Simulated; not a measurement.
A trial form of Fe3N2

The calculation used an electronic-structure code, DFT PBE, scalar-relativistic, plane waves, PAW. Cutoff 420 eV, Gaussian smearing, Γ-centred meshes. Cell and atoms relax first on a coarse mesh, the cell is then made exact in the group found at 0.06 to 0.08 Å, and last on a converged mesh; the steps can't lower the symmetry of their start. Collinear spin, starting moments Fe 4.0 (×3) μB.

The guess for Fe3N2 was made by a generator: species swapped into a database cell of Ni3S2 (R32, No. 155), with Fe on the Ni sites and N on the S sites. Its size is a rough estimate.

Space group R32:H (No. 155). a = 5.101 Å, b = 5.101 Å, c = 6.337 Å, α = 90.00°, β = 90.00°, γ = 120.00°
| atom | site | symmetry | x | y | z |
| --- | --- | --- | --- | --- | --- |
| Fe | 9e | .2 | 0.3333 | 0.4116 | 0.1667 |
| N | 6c | 3. | 0.3333 | 0.6667 | 0.9188 |

Energies over the elements count from the elements' standard structures at the same level (N₂ as a molecule), with no fitted energy shifts.

**Question.** What does it relax into?

**Answer.** The symmetry stays R32 (No. 155). The volume per atom shrinks by 8.7 %, from 9.5 to 8.7 Å³. The shortest distance goes from 2.01 Å (Fe–N) to 1.89 Å (Fe–N). The ratio c/a of the conventional cell changes by a factor of 1.34. Conventional cell: a = 4.490 Å, c = 7.465 Å. Around Fe lie 4 N at 1.89–1.99 Å; N has 6 Fe at 1.89–1.99 Å.

```
Fe N
1.0
     2.24489    1.29609    2.48844
    -2.24489    1.29609    2.48844
     0.00000   -2.59217    2.48844
Fe N
3 2
Direct
  0.50000 0.17214 0.82786
  0.82786 0.50000 0.17214
  0.17214 0.82786 0.50000
  0.31989 0.31989 0.31989
  0.68011 0.68011 0.68011
```

**Question.** Give its energy and gap.

**Answer.** The formation energy is +0.08 eV/atom and the gap on the 12×12×12 mesh of the 5-atom cell is 0 eV (a metal). The net moment per atom is 0.15 μB. The moment by site is Fe 0.3 (×3) μB.

The separate elements lie lower, so it is unstable against them.

The last run used collinear spin and Gaussian smearing of 0.10 eV. The magnetic state reached may not be the lowest. Symmetry constrained the relaxation, so the result can be a saddle point. Site moments count only spheres around the atoms; the net moment includes the space between them.

Time and hardware: of two of the runs behind this (PBE cell relaxation; inputs of 5 atoms), the shorter took 51 s of wall time and the longer 6.2 min, on one thread of Arm Neoverse V1. Launch command: `dft run input.yaml --threads 1 --pin off --max-ram 2560MiB --backend cpu --events-out ev --progress --plain --runs-dir out`. The hosts were shared, so the times are rough. The program was a development build.
